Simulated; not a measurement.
## Computed properties of HfGe2As4 (MoSi2N4-type monolayer)

All numbers come from a plane-wave code. Note: simulated data, non-magnetic, for a generated structure that need not be the stable one.

HfGe2As4 as a MoSi2N4-type monolayer, relaxed with r2SCAN. The sheet's in-plane cell has a = 3.842 Å, b = 3.842 Å (γ = 120.0°), and its outermost atoms lie 9.94 Å apart along the normal. Hf is surrounded by 6 As at 2.68 Å; As is surrounded by 1 Ge at 2.39 Å and 3 Hf at 2.68 Å; Ge is surrounded by 4 As at 2.39–2.47 Å; As is surrounded by 3 Ge at 2.47 Å.

Relaxed lattice by functional, symmetry kept:
```
functional   k mesh  a (Å)  thickness (Å)
       PBE  12×12×1  3.873          10.07
    r2SCAN  12×12×1  3.842           9.94
```

Band edges at fixed r2SCAN geometry:

| level | k mesh | gap (eV) | kind | edges | least direct gap (eV) | rough cost |
| --- | --- | --- | --- | --- | --- | --- |
| PBE | 12×12×1 | none (overlap 0.74) | – | – | – | 60 core-seconds |
| PBE+SOC | 12×12×1 | none (overlap 0.72) | – | – | – | 8 core-minutes |
| r2SCAN | 12×12×1 | none (overlap 0.83) | – | – | – | 110 core-seconds |

All runs use a smearing of 0.02 eV.
Wave cutoffs: 420 eV, 500 eV (r2SCAN).
Costs come from shared machines and give only the order; PBE's includes the band path. The runs had 4 threads of Arm Neoverse V2, with other jobs on the host.

With r2SCAN the bands overlap by 0.83 eV (counted from 1, band 57 peaks at Γ and band 58 bottoms out at M): no gap. PBE+SOC gives no gap: the lowest nominally empty band dips 0.72 eV below the top of the last filled one (its bottom at M, the top at Γ–M (0.17 of the way from Γ)), so the cell is a metal or semimetal at this level.

No level opens a gap, but no hybrid is among them, and semilocal functionals can close a real gap.

Only the levels marked +SOC include spin-orbit coupling.

For some runs the program warns that the potential is rough where the density is thin, which bears on empty states near the vacuum.
